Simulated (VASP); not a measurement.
In ZrN (rock salt type) the Zr atom of the primitive cell, with all its periodic images, is moved by 0.06 Å along [111].

```yaml
crystal:
  lattice:
    - [0.00000, 2.30000, 2.30000]
    - [2.30000, 0.00000, 2.30000]
    - [2.30000, 2.30000, 0.00000]
  atoms:
    - { symbol: Zr, position: [0.00753, 0.00753, 0.00753] }
    - { symbol: N, position: [0.50000, 0.50000, 0.50000] }
```
Lattice in Å, positions in fractions of it.

Theory: HSE06, plane waves, standard recommended PAW potentials (VASP).

Cutoff 520 eV; orbitals from an earlier step on the same cell; potentials Zr_sv N; PREC = Accurate; HFSCREEN = 0.208; HFRCUT = 0; PRECFOCK = Normal; k-mesh 4×4×4 Γ-centred; Fermi–Dirac smearing of 0.1 eV; no spin polarisation.

**Question.** What force results?

**Answer.** The force on it along the displacement is -0.6145 eV/Å, a force constant of 10.24 eV/Å². The cell stands under a pressure of -5.6 GPa, which shifts the constant from its value at the relaxed volume.

| atom | Fx (eV/Å) | Fy (eV/Å) | Fz (eV/Å) |
| --- | --- | --- | --- |
| Zr1 | -0.3548 | -0.3548 | -0.3548 |
| N2 | 0.3548 | 0.3548 | 0.3548 |

The k-mesh is coarse, so these values belong to this mesh and can lie far from the converged ones. Potentials made with PBE were used with another functional.

Run time: the VASP run behind this (2 atoms in its input) took 6.7 min (wall time) on one MPI rank (processor not recorded). Launch command: `vasp_std`. The host was shared with other jobs, which can slow a run.
